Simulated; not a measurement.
# BRh: rattling a relaxed structure

Level of theory: DFT PBE, scalar-relativistic, plane waves, PAW. Settings: cutoff 420 eV, Γ-centred mesh 14×14×14 on the computed 2-atom cell, Gaussian smearing of 0.02 eV; no spin polarisation.

The cell below (2 atoms, F-43m (No. 216)) is relaxed within its symmetry. It is a trial structure, and others of BRh can lie lower.

```
B Rh
1.0
     0.00000    2.33007    2.33007
     2.33007    0.00000    2.33007
     2.33007    2.33007    0.00000
B Rh
1 1
Cartesian
  0.0000 0.0000 0.0000
  1.1650 1.1650 1.1650
```

For the test a repeat of it with 8 atoms was strained at random by about 1.5 %, the atoms were moved at random (σ = 0.15 Å), and all was relaxed without symmetry on a coarse k mesh with 0.1 eV smearing.

Question: Does it come back?

Answer: It returns to F-43m (No. 216), within 1 meV/atom of the start's energy. No instability shows in this cell, though one random start can't exclude a very soft mode.

Cost: 3 runs of about 3.1 core-minutes in all, on Arm Neoverse V1 (shared hosts).